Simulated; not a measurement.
Free-standing sheet of LuSi2, relaxed with PBE+D3(BJ):

```
Lu Si
1.0
     3.72017    0.00000    0.00000
    -1.86008    3.22176    0.00000
     0.00000    0.00000   30.00000
Lu Si
1 2
Cartesian
  0.0000 0.0000 17.1860
  0.0000 2.1478 15.3609
  1.8601 1.0739 14.4531
```

All runs: unnamed code, plane waves and PAW. First level: PBE+D3(BJ), scalar-relativistic. Cutoff 420 eV; k points 15×15×1 on the computed 3-atom cell (Γ-centred); Gaussian smearing, width 0.10 eV; no spin polarisation. No periodic images along c.

For this level, the band gap on the sampled k points is none (metal) and the work function is 3.61 eV (top face), 4.58 eV (bottom face).

Problem. What does r2SCAN give at the same atoms (15×15×1 mesh, 500 eV)?

Solution. Band gap on the sampled k points none (metal); work function 3.67 eV (top face), 4.70 eV (bottom face).

Spin-orbit coupling is left out, which matters for the bands of heavy elements. The sheet is a generated trial structure of the MX2ene type, which may not exist.

Wall time of the runs with 3 atoms in the input: r2SCAN single point, 85 s; PBE+D3(BJ) cell relaxation, 2.2 min. They ran on 2 threads of Arm Neoverse N1. Each time covers all that its run computed. The hosts were shared, so the times are rough. The program was a development build.
